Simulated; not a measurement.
Level of theory: DFT PBE, scalar-relativistic, plane waves, PAW. All cells share a 420 eV cutoff and Γ-centred k meshes spaced at most about 0.3 Å⁻¹ (about 0.25 or finer for metals, 2π included). No spin polarisation.

Each guess is relaxed in cell and atoms at zero pressure, on a coarse mesh first where it starts far from rest and then on a converged one. The steps can't lower the symmetry of the start, but it can rise. Energies are static (0 K, no zero-point motion).

Two unrelaxed guesses for Hf3NbO2:

A.

```
Hf Nb O
1.0
     3.28595    0.00000    0.00000
     0.00000    3.28595    0.00000
     0.00000    0.00000   10.40501
Hf Nb O
3 1 2
Direct
  0.50000 0.50000 0.17872
  0.50000 0.50000 0.50000
  0.50000 0.50000 0.82128
  0.00000 0.00000 0.00000
  0.00000 0.00000 0.33344
  0.00000 0.00000 0.66656
```

B.

```
Hf Nb O
1.0
     4.24303    0.00000    0.00000
    -2.12152    3.67458    0.00000
     0.00000    0.00000    5.31335
Hf Nb O
3 1 2
Direct
  0.33333 0.66667 0.72378
  0.66667 0.33333 0.27622
  0.00000 0.00000 0.00000
  0.00000 0.00000 0.50000
  0.33333 0.66667 0.21914
  0.66667 0.33333 0.78086
```

Question: Which guess leads to the lower structure, and by how much?

Answer: B ends lower, by 0.42 eV/atom. A: P4/mmm at 18.7 Å³/atom → P4/mmm at 14.7 Å³/atom; B: P-3m1 at 13.8 Å³/atom → P-3m1 at 17.3 Å³/atom. Counting O atoms around Hf and Nb (those within 1.25 times the shortest such distance or 1.15 times the sum of covalent radii, 1.27 where that leaves under three; a plus sign parts nearer from farther groups; the shortest distance is added where it exceeds 1.18 times the sum of covalent radii; a slash parts the counts of unlike sites), the end of A has Hf 4/8, Nb 2+8 from 4.2 Å and the end of B has Hf 1/6, Nb 6+6 from 4.8 Å. End of A. Conventional cell: a = 2.855 Å, c = 10.838 Å. Hf on a site of symmetry 4/mmm has 8 O at 2.38 Å, 4 Hf at 2.85 Å and 2 Hf at 3.05 Å; Nb is surrounded by 4 Nb at 2.85 Å and 8 Hf at 3.11 Å; O has 4 Hf at 2.38 Å, 1 O at 2.52 Å, 4 Hf at 2.70 Å and 4 O at 2.85 Å; 1 more site not described. End of B. Conventional cell: a = 3.363 Å, c = 10.577 Å. Hf on a site of symmetry 3m is surrounded by 1 O at 2.18 Å, 3 Nb at 2.96 Å, 6 Hf at 3.36 Å and 3 Hf at 3.62 Å; Nb has 6 Hf at 2.96 Å and 6 Nb at 3.36 Å; around O lie 4 Hf at 2.13–2.18 Å and 3 O at 2.61 Å; 1 more site not described.

Ends held by symmetry can be saddle points. These runs have no spin–orbit coupling, which can matter for Hf. In P-3m1, P4/mmm an odd number of electrons in the primitive cell allows no gap without spin; a larger cell or a magnetic state could open one. A magnetic state wasn't ruled out in cells without spin, among them P-3m1, P4/mmm.
